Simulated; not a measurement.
All numbers below come from DFT PBE, scalar-relativistic, plane waves, PAW. All cells share a 420 eV cutoff and Γ-centred k meshes spaced about 0.3 Å⁻¹ or finer (0.25 for metals, 2π included). No spin polarisation in the final relaxations.

All energies are static (0 K, no zero-point motion). All come from trial cells, and lower structures may exist.

Question: Order these relaxed structures of BaHfRe3B by energy, lowest first, with the energy over the lowest of them.
1.

Space group P3m1 (No. 156). a = 5.025 Å, b = 5.025 Å, c = 7.673 Å, α = 90.00°, β = 90.00°, γ = 120.00°
```
atom  site  symmetry       x       y       z
  Ba    1a       3m. 0.0000  0.0000  0.3467
  Hf    1a       3m. 0.0000  0.0000  0.8454
  Re    3d       .m. 0.5006  0.4994  0.0291
   B    1c       3m. 0.6667  0.3333  0.8047
```

2.

Space group P4mm (No. 99). a = 4.249 Å, b = 4.249 Å, c = 6.449 Å, α = 90.00°, β = 90.00°, γ = 90.00°
| atom | site | symmetry | x | y | z |
| --- | --- | --- | --- | --- | --- |
| Ba | 1a | 4mm | 0.0000 | 0.0000 | 0.5388 |
| Hf | 1b | 4mm | 0.5000 | 0.5000 | 0.2720 |
| Re | 2c | 2mm. | 0.0000 | 0.5000 | 0.9852 |
| Re | 1b | 4mm | 0.5000 | 0.5000 | 0.7621 |
| B | 1a | 4mm | 0.0000 | 0.0000 | 0.0671 |

Answer: 2 (0 meV/atom), 1 (347 meV/atom). Forms: 2 P4mm; 1 P3m1. Counting Ba, Hf or Re atoms around B (for each partner element, those within 1.25 times its shortest distance or 1.15 times the sum of covalent radii, where it is the nearest in units of that sum or under 1.3; a plus sign parts groups by distance over the sum of covalent radii): cell 2 has B 10; cell 1 has B 3+3. Even the lowest lies +0.30 eV/atom against the elements.

Spin–orbit coupling, which can matter for Hf and Re, is left out. With atoms moved at random, P4mm came back. Without a clear test, and held by symmetry: P3m1.

Some types were kept out of the candidates beforehand, so the set may lack a known form.

Time and hardware: 4 of the runs behind this (PBE cell relaxation; inputs of 6 atoms) took 54 to 93 s of wall time each, on one thread of Intel Xeon 6975P-C (Granite Rapids). Launch command: `dft run input.yaml --threads 1 --pin off --max-ram 2560MiB --backend cpu --events-out ev --progress --plain --runs-dir out`. The hosts were shared, so the times are rough. The program was a development build.
